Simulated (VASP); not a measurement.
## Ga: single point with PBE

Ga:

```
Ga
1.0
     2.68058    0.00000    0.00000
     0.00000    2.68058    0.00000
     0.00000    0.00000    2.68058
Ga
1
Direct
  0.00000 0.00000 0.00000
```

This isn't the form of Ga at room conditions, which is orthorhombic.

The cell isn't the ideal one: volume scaled by 0.96.

```json
{"Program": "VASP 6.6.1", "Task": "single point", "Functional": "PBE", "Potentials or basis": "VASP PAW PBE potentials, release 64 (Ga_d)", "Cutoff": "520 eV", "k mesh": "16 × 16 × 16", "Occupations": "fermi-dirac, width 0.08 eV", "Spin": "no spin polarisation", "Dipole correction": "no", "Further INCAR settings": "ALGO = Normal; EDIFF = 1e-06; NBANDS = 12"}
```

| Property | Result |
| --- | --- |
| Pressure | 2.3 GPa |
| Band gap on the k mesh | none (metal or under the smearing width) |

Levels at points of the mesh, in eV from the Fermi level:
| k point | band 3 | band 4 | band 5 | band 6 | band 7 | band 8 | band 9 | band 10 |
| --- | --- | --- | --- | --- | --- | --- | --- | --- |
| (0.00, 0.00, 0.00) | -14.61 | -14.61 | -14.61 | -10.84 | 9.23 | 9.23 | 9.23 | 12.14 |
| (0.50, 0.00, 0.00) | -14.76 | -14.76 | -14.59 | -6.26 | -4.29 | 12.83 | 12.83 | 15.99 |
| (0.50, 0.50, 0.00) | -14.74 | -14.74 | -14.46 | -1.49 | -0.72 | -0.72 | 4.22 | 16.54 |
| (0.50, 0.50, 0.50) | -14.98 | -14.45 | -14.45 | 2.71 | 2.71 | 2.71 | 4.25 | 8.32 |

Run time: 13 s on 1 thread of Intel(R) Xeon(R) Platinum 8488C (Sapphire Rapids) (shared host), peak memory 0.15 GiB.
